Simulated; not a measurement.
Input and output of a single-point calculation on Sn2TeS, ordered on the rocksalt lattice (R-3m) with 4 atoms a cell (a PAW code, r2SCAN). Cell and atoms come from a relaxation with r2SCAN.

Input file:
```yaml
crystal:
  lattice:
    - [2.1568387229, 1.2452514173, 6.9777881877]
    - [-2.1568387229, 1.2452514173, 6.9777881877]
    - [0.0, -2.4905028345, 6.9777881877]
  atoms:
    - { symbol: S, position: [1.0, 0.0, 0.0] }
    - { symbol: Te, position: [0.5, 0.5, 0.5] }
    - { symbol: Sn, position: [0.258952354, 0.258952354, 0.258952354] }
    - { symbol: Sn, position: [0.741047646, 0.741047646, 0.741047646] }
kpoints:
  mp_grid: { grid: [8, 8, 8] }
  band_path:
    path:
      - [0.0, 0.0, 0.0]
      - [0.5, 0.5, 0.5]
      - [0.8121015113, 0.1878984887, 0.5]
      - [0.5, -0.1878984887, 0.1878984887]
      - [0.5, 0.0, 0.0]
      - [0.3439492444, -0.3439492444, 0.0]
      - [0.6560507556, 0.0, 0.3439492444]
      - [0.5, 0.0, 0.5]
      - [0.5156050756, 0.0, 0.4843949244]
    npoints: 1
hamiltonian:
  xc: r2scan
scf:
  occupations: { method: fermi_dirac, width: 0.02 }
  n_extra_bands: 5
output:
  forces: true
  stress: true
  eigenvalues: true
```

Command: `dft run input.yaml --threads 2 --pin off --max-ram 2211MiB --backend cpu --events-out ev --progress --plain --runs-dir out`.

What the program printed (shortened):
```
scf.n_extra_bands = 5 over 25 filled bands (N_el = 50.0): the run solves 30 bands
Functional definition: r2SCAN
Crystal: 4 atoms, lattice volume = 112.446 Å³
Basis set: ecut = 500 eV, 2875 PW (Γ), FFT grids on a1−a3, a2−a3, a3
Symmetry: 12 space group operations
Space group: R-3m (ITA 166)
k-points: 65 of 512
Free energy (F): -19979.135835 eV
Internal energy: -19979.135671 eV  (E = F + TS)
E sigma→0 (E₀):  -19979.135753 eV
Entropy (-TS):   -0.000164 eV (-0.041 meV/atom)
Fermi energy:    9.327915 eV
--- Forces (eV/Å), atoms counted from 1 ---
  atom   1  S       0.00000      0.00000      0.00000
  atom   2  Te      0.00000      0.00000      0.00000
  atom   3  Sn      0.00000      0.00000    -0.01852
  atom   4  Sn      0.00000      0.00000      0.01852
--- Stress (GPa, compression-positive) ---
        0.056996       0.000000       0.000000
        0.000000       0.056996       0.000000
        0.000000       0.000000       0.066586
  P = ⅓ Tr σ = 0.0602 GPa (0.602 kbar)
--- Band table (eV; the first three rows and the last of 65) ---
  k-point 0: bands = […, 5.9032, 5.9032, 6.5101, 7.3877, 7.3877, 9.3232, 9.3824, 9.8820, 9.8820, 13.2426, …]
  k-point 1: bands = […, 5.7283, 5.7597, 6.4253, 7.1337, 7.2152, 8.1725, 10.1394, 10.2964, 11.7429, 11.8812, …]
  k-point 2: bands = […, 4.3801, 5.4544, 6.1863, 6.6808, 7.2260, 8.0246, 10.1776, 11.1070, 11.3548, 12.5303, …]
  k-point 64: bands = […, 5.8952, 5.8952, 7.2837, 7.2837, 7.6192, 8.0636, 10.9880, 10.9880, 11.2719, 11.4035, …]
```

The rows of the band table are 0: (0, 0, 0) = Γ, 1: (0, 0, 1/8), 2: (0, 0, 1/4), 64: (-1/2, -1/2, -1/2) = T.

The file bands.tsv (bands near the Fermi energy, numbered from 0, rounded):
```tsv
# k_distance	band_20	band_21	band_22	band_23	band_24	band_25	band_26	band_27	band_28
# fermi_ev = 9.327915
# [0, 0, 0] at k_distance = 0.000000
# [0.5, 0.5, 0.5] at k_distance = 0.450228
# [0.8121015113, 0.1878984887, 0.5] at k_distance = 1.359425
# [0.5, -0.1878984887, 0.1878984887] at k_distance = 1.678122
# [0.5, 0, 0] at k_distance = 2.225497
# [0.3439492444, -0.3439492444, 0] at k_distance = 2.749165
# [0.6560507556, 0, 0.3439492444] at k_distance = 3.054059
# [0.5, 0, 0.5] at k_distance = 3.508658
# [0.5156050756, 0, 0.4843949244] at k_distance = 3.554118
# levels_relative_to = fermi_ev
0.000	-3.425	-2.818	-1.940	-1.940	-0.005	0.054	0.554	0.554	3.915
0.450	-3.433	-2.044	-2.044	-1.709	-1.264	1.660	1.660	1.944	2.076
1.359	-5.175	-4.069	-3.637	-2.198	-2.088	1.600	1.857	2.397	3.550
1.678	-5.175	-4.069	-3.637	-2.198	-2.088	1.600	1.857	2.397	3.550
2.225	-4.478	-4.232	-3.125	-2.809	-2.737	2.545	2.616	2.617	3.023
2.749	-4.811	-4.418	-3.489	-2.564	-1.390	0.882	2.251	2.341	3.652
3.054	-4.811	-4.418	-3.489	-2.564	-1.390	0.882	2.251	2.341	3.652
3.509	-4.530	-4.296	-2.530	-2.378	-0.142	0.039	0.693	0.708	2.626
3.554	-4.496	-4.289	-2.547	-2.441	-0.130	-0.079	0.724	0.884	2.654
```
In order the rows are Γ, T, H₂, H₀, L, S₀, S₂, F, S₂–F (0.90).

With r2SCAN the bands overlap by 0.07 eV (counted from 1, band 25 peaks at Γ and band 26 bottoms out at S₂–F (0.90 of the way from S₂)): no gap. Edges are sought over the mesh and the listed points. At this geometry r2SCAN finds +0.06 GPa, compression counted positive: its own equilibrium volume is larger.

These are computed values for a spin-unpolarised cell that may be hypothetical; none is a measurement.

No spin-orbit coupling is included; it can move band edges with weight on the heavy atoms by tenths of an eV.

Gaps or overlaps of about a tenth of an eV are at the limit of these meshes: between the points read a gap can be smaller or closed.

Timing: 4 timed runs behind this (inputs of 4 atoms) took 34 s to 3 min of wall time each, on 2 threads (processor not recorded). For example: r2SCAN single point, 70 s; r2SCAN relaxation, 2.7 min. Each time covers all that its run computed. The program was a development build.
